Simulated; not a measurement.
Computed with an electronic-structure code (plane waves, PAW, 500 eV cutoff): r²SCAN, scalar-relativistic, collinear spin, Γ-centred 10×10×10 mesh, 0.05 eV Gaussian smearing. The datasets are the program's generated set soft_2.

The calculation on XCu2Si2, where X is one element, gave:

```yaml
Space_group: I4/mmm (No. 139)
Conventional_cell: a = 3.993 Å, b = 3.993 Å, c = 9.896 Å, α = 90.00°, β = 90.00°, γ = 90.00°
Volume: 15.77 Å³/atom
Band_gap: zero (metallic)
Density_of_states_at_the_Fermi_level: 0.25 states/(eV·atom)
Magnetic_state: ferromagnetic (the only order tried)
Site_spin_moments: X 7.06 μB
Spin_moment_of_the_cell: 7.06 μB
Bader_charges: X 1.57; Cu -0.31; Si -0.48 e
f_electrons_orthogonalised_atomic_orbitals: X 7.06
Formation_energy_from_the_elements_0_K_uncorrected: -0.61 eV/atom
Bulk_modulus_Birch–Murnaghan: 122 GPa
Pressure_derivative_B0′: 4.5
```

Sites: X on 2a, Cu on 4d, Si on 4e.

Question: Which element is X?
A. Tb
B. Dy
C. Sm
D. Gd

Answer: D. X is Gd, so the compound is GdCu2Si2.

The Crystallography Open Database holds a cell of this formula and space group, from which this one stands far in volume, proportions or bonds. The database's entry of this formula in the relaxed cell's space group, I4/mmm, has axes of 3.922 × 3.922 × 9.993 Å and 15.37 Å³/atom (1988), the relaxed one 3.993 × 3.993 × 9.896 Å and 15.77.

Without a U the 4f levels of Gd lie too near the Fermi level, so their share of the states there, and what hangs on it, is overstated. These numbers lack spin–orbit coupling. The run wasn't fully tested for a lower electronic state. Site moments are of spin, integrated over atomic spheres. No antiparallel order was tried.

Run times: 6 of the runs behind this (inputs of 5 atoms) took 77 s to 1.7 min of wall time each (median 84 s), on 4 threads of Arm Neoverse V2. Launch command: `dft run input.yaml --threads 4 --pin off --max-ram 8192MiB --backend cpu --events-out ev --progress --plain --runs-dir out`. The hosts were shared with other jobs. The program was a development build.
